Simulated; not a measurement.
Input

```yaml
crystal:
  lattice:
    - [0.0, 3.2380799619, 3.2380799619]
    - [3.2380799619, 0.0, 3.2380799619]
    - [3.2380799619, 3.2380799619, 0.0]
  atoms:
    - { symbol: Sn, position: [0.5, 0.5, 0.5] }
    - { symbol: Sn, position: [0.75, 0.75, 0.75] }
hamiltonian:
  xc: lda
  pseudopotentials:
    kind: paw
    paw:
      Sn: "pseudopotentials/Sn.paw"
basis:
  ecutwfc: 420
  fft_grid_basis: typed
kpoints:
  mp_grid: { grid: [9, 9, 9], shift: [0, 0, 0] }
magnetization:
  spin_polarized: false
scf:
  occupations: { method: methfessel_paxton, width: 0.01 }
  lower_state_search: "off"
output:
  stress: true
  write_density: true
  write_potential: true
  elf: true
  volumetric_format: npy
```

Terminal output

```
Warning: the record states the generating functional pbe (its physics header spells it `PBE`), which answers neither for hamiltonian.xc's functional nor for the lda family's — results may be inconsistent (PPs are generated against a specific XC)
Engine: dft, x86_64-unknown-linux-gnu
Pseudopotentials: kind: paw
Pseudopotential: Sn, paw, valence charge 14, recommended cutoff 420 eV (normal) 
Functional definition: SPW92
  exchange = slater_x
  correlation = pw_c
Crystal: 2 atoms, lattice volume = 67.904 Å³
Basis set: ecut = 420 eV, 1363 PW (Γ)
Bands: 18, of which v1, the nominal top of the filled ones, is band 14 counted from 1 (13 counted from 0)
Symmetry: 48 space group operations
Space group: Fd-3m (ITA 227), of the structure as read, at distance tolerance 4.1e-5 Å
k-points: 35 of 729
Non-local potential: Sn, projectors of the file, l = 0: 2, l = 1: 2, l = 2: 2, l = 3: 2
PAW form: soft (Blöchl's): semilocal exchange-correlation on the pseudo side does not see the compensation charge
PAW frozen core: Sn, regenerated for the run's functional, and the local potential with it (the file was generated under x = pbe(κ = 0.804, μ = 0.2195149727645171), c = pbe(β = 0.06672455060314922))
PAW one-centre angular grid: Sn, 590 points (default); XC on 64 Gauss nodes
Initial density: superposition of atomic densities (neutral atoms: chi_scale 0, normalization atom), corrected by the library's trained network
Initial wavefunctions: pseudopotential atomic-orbital guess
Functional: x = slater, c = lda
SCF iter   1: F=—  HF=-11759.028554 eV  |F-HF|=—  |Δ(HF+E_count)|=         —  Δρ=6.07e-3  dr2=1.09e-2  ethr=1.77e-3  ⟨swp⟩=6.2  Hψ=3494  notcnv=0
SCF iter   2: F=—  HF=-11759.027417 eV  |F-HF|=—  |Δ(HF+E_count)|=   1.14e-3  S|Δr|=    0.00e0  Δρ=3.11e-3  dr2=4.92e-3  ethr=3.89e-5  ⟨swp⟩=3.0  Hψ=1678  notcnv=0  defer=1
SCF iter   3: F=—  HF=-11759.024081 eV  |F-HF|=—  |Δ(HF+E_count)|=   3.34e-3  S|Δr|=    0.00e0  Δρ=5.35e-4  dr2=8.68e-5  ethr=1.76e-5  ⟨swp⟩=3.0  Hψ=1396  notcnv=0  defer=1
SCF iter   4: F=—  HF=-11759.024096 eV  |F-HF|=—  |Δ(HF+E_count)|=   1.55e-5  S|Δr|=    0.00e0  Δρ=3.80e-5  dr2=8.96e-7  ethr=3.10e-7  ⟨swp⟩=2.8  Hψ=1139  notcnv=0  defer=1
SCF iter   5: F=-11759.024097 eV  HF=-11759.024097 eV  |F-HF|=9.13e-9  |Δ(HF+E_count)|=   4.75e-7  S|Δr|=    0.00e0  Δρ=3.42e-6  dr2=7.26e-9  ethr=3.57e-10  ⟨swp⟩=10.9  Hψ=4831  notcnv=0
SCF 1 converged in 5 iterations: F = -11759.024097 eV  dr2 = 7.26e-9
SCF converged after 5 iterations
Stability not checked: this state was not tested for a lower state beside it, because cold or Methfessel-Paxton smearing, or corrected tetrahedra, fill the levels in a way that the test cannot read (fill_not_monotonic; see scf.lower_state_search)
Free energy (F): -11759.024097 eV
Harris-Foulkes:  -11759.024097 eV  (|F-HF|=9.13e-9)
Internal energy: -11759.024074 eV  (E = F + TS)
E sigma→0 (E₀):  -11759.024091 eV
Entropy (-TS):   -0.000023 eV (-0.011 meV/atom)
Fermi energy:    7.482182 eV
--- Per-component energies (eV) ---
  E_band       = -253.984405
  E_kinetic    = 377.350328
  E_local      = -2304.443771  (includes V_loc(G=0)·N_el)
  E_nonlocal   = -55.299543
  E_hartree    = 1319.981652
  E_xc         = -757.228659
  E_vxc        = -196.416561  (∫ρ·V_xc dr)
  E_paw        = -7992.650637  (= ΣΔE_a)
  E_vpaw       = -715.136878  (= ΣTr[D̂ρ^β])
  E_aug_tail   = -0.000001  (compensation charges beyond the density's cutoff)
  E_ewald      = -2347.583239
  E_core_change = 0.849796  (= ΣΔE_core)
  E_smearing   = -0.000023  (= −TS)
  E_closure    = 0.000000  (closes the sum)
  Σ components = -11759.024097   (vs F -11759.024097, Δ=0.00e0)
--- Stress (GPa, compression-positive) ---
       -0.090433      -0.000000       0.000000
       -0.000000      -0.090433       0.000000
        0.000000      -0.000000      -0.090433
  P = ⅓ Tr σ = -0.0904 GPa (-0.904 kbar)
--- Band table (eV; the first three rows and the last of 35) ---
  k-point 0: bands = ["-14.0395", "-14.0395", "-14.0395", "-13.9772", "-13.9772", "-13.6601", "-13.6601", "-13.6601", "-13.6498", "-13.6498", "-3.1303", "6.7674", "7.6656", "7.6656", "7.6656", "9.7296", "9.7296", "9.7296"]
  k-point 1: bands = ["-14.0487", "-14.0487", "-14.0365", "-13.9644", "-13.9644", "-13.6794", "-13.6794", "-13.6640", "-13.6327", "-13.6327", "-3.0102", "5.5265", "7.4296", "7.4296", "8.0905", "10.0314", "10.0314", "10.2482"]
  k-point 2: bands = ["-14.0628", "-14.0628", "-14.0285", "-13.9417", "-13.9417", "-13.7004", "-13.7004", "-13.6742", "-13.6167", "-13.6167", "-2.6600", "3.8642", "7.0064", "7.0064", "7.9140", "10.5378", "10.5378", "11.6202"]
  k-point 34: bands = ["-14.1116", "-14.1052", "-13.9226", "-13.8678", "-13.8447", "-13.7993", "-13.7958", "-13.7528", "-13.5686", "-13.5624", "-0.4203", "0.4940", "4.3417", "4.8294", "10.5813", "10.6936", "11.3524", "12.5989"]
```

Launched by

```sh
dft run input.yaml --threads 2 --pin off --max-ram 5120MiB --backend cpu --events-out ev --progress --plain --runs-dir out
```

On 2 threads of Intel(R) Xeon(R) 6975P-C (Granite Rapids) (shared host) this took about 0.84 s of wall time and 1.5 s of CPU time, with 0.36 GiB at the peak.
